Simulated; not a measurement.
An input:

```yaml
crystal:
  lattice:
    - [0.0, 2.0073604266, 2.0073604266]
    - [2.0073604266, 0.0, 2.0073604266]
    - [2.0073604266, 2.0073604266, 0.0]
  atoms:
    - { symbol: Al, position: [0.0, 0.0, 0.0] }
hamiltonian:
  xc: pbesol
  pseudopotentials:
    kind: paw
    paw:
      Al: "pseudopotentials/Al.paw"
basis:
  ecutwfc: 420
  fft_grid_basis: typed
kpoints:
  mp_grid: { grid: [22, 22, 22], shift: [0, 0, 0] }
magnetization:
  spin_polarized: false
scf:
  occupations: { method: fermi_dirac, width: 0.1 }
```

Output

```
Warning: the record states the generating functional pbe (its physics header spells it `PBE`), which answers neither for hamiltonian.xc's functional nor for the pbesol family's — results may be inconsistent (PPs are generated against a specific XC)
Engine: dft, x86_64-unknown-linux-gnu
Pseudopotentials: kind: paw
Pseudopotential: Al, paw, valence charge 3, recommended cutoff 420 eV (normal) 
Functional definition: PBEsol
  exchange = pbesol_x
  correlation = pbesol_c
Crystal: 1 atoms, lattice volume = 16.177 Å³
Basis set: ecut = 420 eV, 331 PW (Γ)
Bands: 6, of which v1, the nominal top of the filled ones, is band 2 counted from 1 (1 counted from 0)
Symmetry: 48 space group operations
Space group: Fm-3m (ITA 225), of the structure as read, at distance tolerance 2.5e-5 Å
k-points: 328 of 10648
Non-local potential: Al, projectors of the file, l = 0: 2, l = 1: 2, l = 2: 1
PAW form: soft (Blöchl's): semilocal exchange-correlation on the pseudo side does not see the compensation charge
PAW frozen core: Al, regenerated for the run's functional, and the local potential with it (the file was generated under x = pbe(κ = 0.804, μ = 0.2195149727645171), c = pbe(β = 0.06672455060314922))
PAW one-centre angular grid: Al, 110 points (default); XC on 64 Gauss nodes
Initial density: superposition of atomic densities (neutral atoms: chi_scale 0, normalization atom), corrected by the library's trained network
Initial wavefunctions: pseudopotential atomic-orbital guess
Functional: x = pbesol(κ = 0.804, μ = 0.12345679012345678), c = pbesol(β = 0.046)
SCF iter   1: F=—  HF=-524.555853 eV  |F-HF|=—  |Δ(HF+E_count)|=         —  Δρ=7.11e-4  dr2=3.52e-5  ethr=1.77e-3  ⟨swp⟩=4.8  Hψ=16789  notcnv=0
SCF iter   2: F=—  HF=-524.555860 eV  |F-HF|=—  |Δ(HF+E_count)|=   6.66e-6  Δρ=3.57e-4  dr2=8.55e-6  ethr=1.17e-6  ⟨swp⟩=1.9  Hψ=4898  notcnv=0
iter 3 did not close the SCF: its close was put off for the readings that it lacked (scf_convergence_deferred on its scf_iter line)
SCF iter   3: F=-524.555865 eV  HF=-524.555865 eV  |F-HF|=1.18e-8  |Δ(HF+E_count)|=   5.59e-6  Δρ=1.52e-5  dr2=3.82e-8  ethr=2.85e-7  ⟨swp⟩=1.0  Hψ=1881  notcnv=0
iter 4 did not close the SCF: its close was put off for the readings that it lacked (scf_convergence_deferred on its scf_iter line)
SCF iter   4: F=-524.555865 eV  HF=-524.555865 eV  |F-HF|=1.48e-9  |Δ(HF+E_count)|=   1.06e-8  Δρ=5.52e-6  dr2=4.99e-9  ethr=1.27e-9  ⟨swp⟩=1.1  Hψ=1911  notcnv=0
iter 5 did not close the SCF: its close was put off for the readings that it lacked (scf_convergence_deferred on its scf_iter line)
SCF iter   5: F=-524.555865 eV  HF=-524.555865 eV  |F-HF|=2.29e-11  |Δ(HF+E_count)|=   1.31e-9  Δρ=5.23e-7  dr2=5.12e-11  ethr=1.66e-10  ⟨swp⟩=1.0  Hψ=1891  notcnv=0
SCF iter   6: F=-524.555865 eV  HF=-524.555865 eV  |F-HF|=2.96e-12  |Δ(HF+E_count)|=  1.84e-11  Δρ=2.01e-7  dr2=7.09e-12  ethr=1.71e-12  ⟨swp⟩=1.0  Hψ=4961  notcnv=0
SCF 1 converged in 6 iterations: F = -524.555865 eV  dr2 = 7.09e-12
SCF converged after 6 iterations
Free energy (F): -524.555865 eV
Harris-Foulkes:  -524.555865 eV  (|F-HF|=2.96e-12)
Internal energy: -524.543432 eV  (E = F + TS)
E sigma→0 (E₀):  -524.549649 eV
Entropy (-TS):   -0.012433 eV (-12.433 meV/atom)
Fermi energy:    8.073396 eV
--- Per-component energies (eV) ---
  E_band       = 10.853856
  E_kinetic    = 23.129808
  E_local      = 10.067888  (includes V_loc(G=0)·N_el)
  E_nonlocal   = 10.398580
  E_hartree    = 0.107066
  E_xc         = -39.526538
  E_vxc        = -29.316606  (∫ρ·V_xc dr)
  E_paw        = -454.738773  (= ΣΔE_a)
  E_vpaw       = -3.639943  (= ΣTr[D̂ρ^β])
  E_aug_tail   = -0.000003  (compensation charges beyond the density's cutoff)
  E_ewald      = -74.000599
  E_core_change = 0.019139  (= ΣΔE_core)
  E_smearing   = -0.012433  (= −TS)
  E_closure    = 0.000000  (closes the sum)
  Σ components = -524.555865   (vs F -524.555865, Δ=0.00e0)
```

Cost: a run of the calculation behind this took 0.42 s of wall time on 4 threads (processor not recorded). The program was a development build.
